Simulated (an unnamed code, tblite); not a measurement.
# PdS2 with GFN1-xTB from a Python script

These are simulated results from tblite 0.8.0, not measurements. The cell was built from a prototype and was relaxed with r2SCAN in plane waves (unnamed code). It may be hypothetical. It is a single sheet, repeated along a and b, with vacuum along c. All runs are without spin polarisation.

In-plane lattice: a = 3.513 Å, b = 3.513 Å, γ = 120.0°; thickness between the outer nuclei 2.51 Å. Pd has 6 S at 2.39 Å; S has 3 Pd at 2.39 Å.

tblite solves periodic systems at the zone centre alone, so the script builds a cluster of 3×3×1 conventional cells (27 atoms), which folds in a coarse mesh of k points.

run.py reads:

```python
import json
from ase import Atoms
from ase.build import make_supercell
from ase.units import Bohr, GPa, Hartree
from tblite.interface import Calculator

atoms = Atoms(['Pd', 'S', 'S'],
              cell=[[3.513298, 0.0, -0.0], [-1.756649, 3.042605, 0.0], [-0.0, 0.0, 29.741267]],
              scaled_positions=[[-0.0, -0.0, 0.30261], [0.333333, 0.666667, 0.344817], [0.666667, 0.333333, 0.260403]],
              pbc=True)
cluster = make_supercell(atoms, [[3, 0, 0], [0, 3, 0], [0, 0, 1]])
calc = Calculator('GFN1-xTB', cluster.numbers, cluster.positions / Bohr, lattice=cluster.cell[:] / Bohr, periodic=cluster.pbc)
calc.set('temperature', 0.02 / Hartree)
calc.set('max-iter', 150)
res = calc.singlepoint()
levels = res.get('orbital-energies') * Hartree
nv = round(res.get('orbital-occupations').sum() / 2)
cells = len(cluster) // len(atoms)
out = {'energy_per_cell': res.get('energy') * Hartree / cells, 'homo': levels[nv - 1], 'lumo': levels[nv],
       'stress': (-res.get('virial') * Hartree / cluster.get_volume() / GPa).tolist(), 'charges': res.get('charges')[:len(atoms)].tolist(), 'electrons': 2 * nv / cells}
json.dump(out, open('results.json', 'w'))
for key, value in out.items():
    print(key, value)
```

Command: `python run.py`.

Output:

```
------------------------------------------------------------
  cycle        total energy    energy error   density error
------------------------------------------------------------
      1     -107.0211628278  -1.0695347E+02   6.3542724E-01
      2     -107.1495862454  -1.2842342E-01   4.6393607E-01
      3     -107.2333449409  -8.3758695E-02   2.4469463E-01
      4     -107.3455532479  -1.1220831E-01   6.2935915E-03
      5     -107.3456400344  -8.6786477E-05   1.8179988E-03
      6     -107.3456417066  -1.6721818E-06   3.8879288E-05
      7     -107.3456416856   2.0972436E-08   4.7354002E-05
      8     -107.3456417225  -3.6888622E-08   1.8593212E-06
------------------------------------------------------------

energy_per_cell -324.55818832706774
homo -11.33855780616015
lumo -9.816510330045244
stress [[-0.5760268118271095, -9.837302678705155e-06, 1.5749444760953694e-05], [-9.837302678711712e-06, -0.5760359274923532, -8.457773139700624e-06], [1.5749444760894886e-05, -8.457773139715705e-06, -0.7389609412946326]]
charges [0.18930753667262268, -0.09465299064264375, -0.09465299103965633]
electrons 22.0
```

The cycle table is in hartree for the whole cluster, and the lines after it are in eV (the energy for one cell). The printed stress is in GPa and positive in compression, and the pressure is its mean diagonal, here averaged over the vacuum too.

GFN1-xTB gives a gap of 1.52 eV. On the same cell, plane-wave PBE (unnamed code, 12×12×1 k points and the special points) gives a gap of 1.22 eV and r2SCAN a gap of 1.38 eV; on shared hosts these took about 17 and 49 core-seconds on the 3-atom cell. Semilocal gaps usually lie below measured ones. xTB was fitted to molecules, so gaps, charges and pressures of solids can be far off, and the gap also depends on the size of the cluster.

xTB was fitted mostly to molecules, and a small cluster samples few k points, so gaps, pressures and kinks along a curve can be far from a solid's.

Spin-orbit coupling is left out.
